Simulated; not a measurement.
Theory: DFT PBE, scalar-relativistic, plane waves, PAW. Settings: cutoff 420 eV, Γ-centred meshes spaced at most about 0.3 Å⁻¹, and about 0.25 Å⁻¹ or finer for metals (2π included), Gaussian smearing. Spin is collinear in cells that carry moments; the others ran without spin or lost their moments.

Each guess is relaxed in cell and atoms at zero pressure, on a coarse mesh first where it starts far from rest and then on a converged one. The steps can't lower the symmetry of the start, but it can rise. Energies are static (0 K, no zero-point motion).

Two unrelaxed guesses for Ba2C:

Guess 1.

```yaml
crystal:
  lattice:
    - [3.82938, 0.00000, 0.00000]
    - [0.00000, 7.81506, 0.00000]
    - [0.00000, 0.00000, 6.76804]
  atoms:
    - { symbol: Ba, position: [0.00000, 0.87500, 0.00000] }
    - { symbol: Ba, position: [0.00000, 0.12500, 0.50000] }
    - { symbol: Ba, position: [0.00000, 0.37500, 0.00000] }
    - { symbol: Ba, position: [0.00000, 0.62500, 0.50000] }
    - { symbol: C, position: [0.50000, 0.87500, 0.33333] }
    - { symbol: C, position: [0.50000, 0.12500, 0.83333] }
```

Guess 2.

```yaml
crystal:
  lattice:
    - [5.79515, 0.00000, 0.00000]
    - [-2.89757, 5.01874, 0.00000]
    - [0.00000, 0.00000, 5.73896]
  atoms:
    - { symbol: Ba, position: [0.82813, 0.17187, 0.20204] }
    - { symbol: Ba, position: [0.82813, 0.65627, 0.20204] }
    - { symbol: Ba, position: [0.34373, 0.17187, 0.20204] }
    - { symbol: Ba, position: [0.33333, 0.66667, 0.99301] }
    - { symbol: C, position: [0.66667, 0.33333, 0.38221] }
    - { symbol: C, position: [0.00000, 0.00000, 0.85552] }
```

Question: Where do they end, and which end is lower?

Answer: Guess 1 ends lower, by 103 meV/atom. Guess 1: Pmc2_1 at 33.8 Å³/atom → Pmc2_1 at 39.1 Å³/atom; Guess 2: P3m1 at 27.8 Å³/atom → P6/mmm at 33.4 Å³/atom. Counting C atoms around Ba (those within 1.25 times the shortest such distance or 1.15 times the sum of covalent radii; the shortest distance is added where it is long for a bond; a slash parts the counts of unlike sites), the end of guess 1 has Ba 2/4 and the end of guess 2 has Ba 4/6 from 4.4 Å. End of guess 1. Conventional cell: a = 3.712 Å, b = 8.832 Å, c = 7.157 Å. Around Ba on its first site lie 4 C at 2.95–2.99 Å and 6 Ba at 3.71–3.82 Å; Ba on its second site is surrounded by 2 C at 2.65 Å, 4 Ba at 3.71–3.74 Å and 2 Ba at 4.56 Å; C is surrounded by 2 Ba at 2.65 Å and 4 Ba at 2.95–2.99 Å. End of guess 2. Conventional cell: a = 7.647 Å, c = 3.955 Å. Around Ba on a site of symmetry mmm lie 4 C at 2.96 Å, 6 Ba at 3.82–3.96 Å and 4 Ba at 4.30 Å; around Ba on a site of symmetry 6/mmm lie 2 Ba at 3.96 Å, 12 Ba at 4.30 Å and 6 C at 4.42 Å; C is surrounded by 6 Ba at 2.96 Å, 2 C at 3.96 Å, 3 C at 4.42 Å and 3 Ba at 4.42 Å.

Ends held by symmetry can be saddle points. Neither end is the lowest form computed: that has the anti-cadmium iodide type, space group P-3m1 (No. 164) and lies 133 meV/atom below the better end. Even the lowest of the cells shown lies +0.69 eV/atom against the elements. Another magnetic order may lie lower. Some types were kept out of the candidates beforehand, so the set may lack a known form.
